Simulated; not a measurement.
Level of theory: DFT PBE, scalar-relativistic, plane waves, PAW. Several structures of Nb₂Sb₃F from a search were relaxed, and the powder pattern of one of them was computed from 10° to 70° in 2θ (λ = 1.5406 Å).

Cu Kα1 powder pattern (kinematic, no thermal factors).
| 2θ (°) | relative intensity |
| --- | --- |
| 17.17 | 7 |
| 18.46 | 5 |
| 19.51 | 17 |
| 25.31 | 21 |
| 27.84 | 22 |
| 29.92 | 7 |
| 31.36 | 1 |
| 34.70 | 2 |
| 34.74 | 40 |
| 35.38 | 7 |
| 35.97 | 29 |
| 36.01 | 7 |
| 37.42 | 21 |
| 39.58 | 100 |
| 39.62 | 1 |
| 41.33 | 3 |
| 41.44 | 11 |
| 45.06 | 4 |
| 45.09 | 12 |
| 46.49 | 4 |
| 48.63 | 4 |
| 50.43 | 5 |
| 50.67 | 2 |
| 51.98 | 16 |
| 54.12 | 1 |
| 55.06 | 3 |
| 56.81 | 2 |
| 56.97 | 1 |
| 59.96 | 13 |
| 60.51 | 2 |
| 61.14 | 4 |
| 62.16 | 7 |
| 62.99 | 1 |
| 63.08 | 6 |
| 65.53 | 22 |
| 65.82 | 1 |
| 66.19 | 5 |
| 66.85 | 3 |
| 68.23 | 2 |
| 68.30 | 2 |
| 68.48 | 2 |
| 68.96 | 7 |
| 69.44 | 3 |
| 69.52 | 1 |

**Question.** Which structure gives it?
1.

```cif
data_structure
_symmetry_space_group_name_H-M 'Pmm2'
_symmetry_Int_Tables_number 25
_cell_length_a 2.9842
_cell_length_b 5.1603
_cell_length_c 9.6049
_cell_angle_alpha 90.000
_cell_angle_beta 90.000
_cell_angle_gamma 90.000
_cell_volume 147.91
loop_
_atom_site_label
_atom_site_type_symbol
_atom_site_symmetry_multiplicity
_atom_site_Wyckoff_symbol
_atom_site_fract_x
_atom_site_fract_y
_atom_site_fract_z
_atom_site_occupancy
Nb1 Nb 1 b 0.00000 0.50000 0.91953 1
Nb2 Nb 1 a 0.00000 0.00000 0.61053 1
Sb1 Sb 1 c 0.50000 0.00000 0.88190 1
Sb2 Sb 1 c 0.50000 0.00000 0.35283 1
Sb3 Sb 1 d 0.50000 0.50000 0.65197 1
F1 F 1 d 0.50000 0.50000 0.08324 1
```

2.

```cif
data_structure
_symmetry_space_group_name_H-M 'Fmm2'
_symmetry_Int_Tables_number 42
_cell_length_a 8.4160
_cell_length_b 10.7569
_cell_length_c 6.4592
_cell_angle_alpha 90.000
_cell_angle_beta 90.000
_cell_angle_gamma 90.000
_cell_volume 584.76
loop_
_atom_site_label
_atom_site_type_symbol
_atom_site_symmetry_multiplicity
_atom_site_Wyckoff_symbol
_atom_site_fract_x
_atom_site_fract_y
_atom_site_fract_z
_atom_site_occupancy
Nb1 Nb 8 c 0.00000 0.36028 0.14897 1
Sb1 Sb 4 a 0.00000 0.00000 0.30027 1
Sb2 Sb 8 b 0.25000 0.25000 0.92033 1
F1 F 4 a 0.00000 0.00000 0.86898 1
```

3.

```cif
data_structure
_symmetry_space_group_name_H-M 'P-1'
_symmetry_Int_Tables_number 2
_cell_length_a 3.6052
_cell_length_b 5.3600
_cell_length_c 6.6608
_cell_angle_alpha 80.665
_cell_angle_beta 80.733
_cell_angle_gamma 74.839
_cell_volume 121.63
loop_
_atom_site_label
_atom_site_type_symbol
_atom_site_symmetry_multiplicity
_atom_site_Wyckoff_symbol
_atom_site_fract_x
_atom_site_fract_y
_atom_site_fract_z
_atom_site_occupancy
Nb1 Nb 2 i 0.98657 0.67538 0.77789 1
Sb1 Sb 2 i 0.64827 0.23710 0.88700 1
Sb2 Sb 1 f 0.50000 0.00000 0.50000 1
F1 F 1 g 0.00000 0.50000 0.50000 1
```

**Answer.** 1. Its strongest line, at 2θ = 39.58°, has d = λ/(2 sin θ) = 2.275 Å and is the (1 1 2) reflection of the conventional Pmm2 cell with a = 2.984 Å, b = 5.160 Å, c = 9.605 Å. The others have their strongest lines at 26.9° (Fmm2); 33.1° (P-1). In energy it lies 80 meV/atom above the lowest of those shown.

These are computed cells and needn't be stable.

Run times: 3 of the runs behind this (PBE cell relaxation; inputs of 6 atoms) needed 6 to 13 min of wall time each, on one thread of Intel Xeon Platinum 8259CL (Skylake/Cascade Lake). Launch command: `dft run input.yaml --threads 1 --pin off --max-ram 2560MiB --backend cpu --events-out ev --progress --plain --runs-dir out`. The hosts were shared, and the program was a development build.
